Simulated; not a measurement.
**Structures of LiP3: which is lowest?**

Plane-wave DFT with scalar-relativistic PAW potentials, cutoff 420 eV, Γ-centred meshes chosen by cell and gap, Gaussian smearing with energies taken to zero width. Every cell was relaxed (cell and atoms) in a run of its own, within the symmetry of its start. Functional: PBE.

Relaxed structures (starts from databases or built by putting these elements on another compound's sites):
A. P6/mmm, 4 atoms in the computed cell, a = 4.263 Å, c = 4.430 Å; sites (symmetry × multiplicity) Li 6/mmm × 1, P -6m2 × 2 + 6/mmm × 1; start: built
B. P6_3/mmc, 8 atoms in the computed cell, a = 4.253 Å, c = 7.840 Å; sites (symmetry × multiplicity) Li -6m2 × 2, P -6m2 × 2 + 3m. × 4; start: built

**Question.** Rank them by energy. Could pressure change the order?

**Answer.**
| structure | group | E − E(lowest) (meV/atom) | V (Å³/atom) | gap on mesh (eV) |
| --- | --- | --- | --- | --- |
| B | P6_3/mmc | 0.0 | 15.35 | 0.00 |
| A | P6/mmm | 439 | 17.43 | 0.00 |

B is lowest, 439 meV/atom under A. The lowest is also the densest of these, so pressure wouldn't bring one of the others in at first order. Other structures may lie lower than all of these, and vibrations aren't counted.

Timing: of two timed runs behind this (PBE cell relaxation; inputs of 4 to 8 atoms), the shorter needed 62 s of wall time and the longer 2.9 min, on one thread of Arm Neoverse N1. Launch command: `dft run input.yaml --threads 1 --pin off --max-ram 2560MiB --backend cpu --events-out ev --progress --plain --runs-dir out`. The hosts were shared with other jobs. The program was a development build.
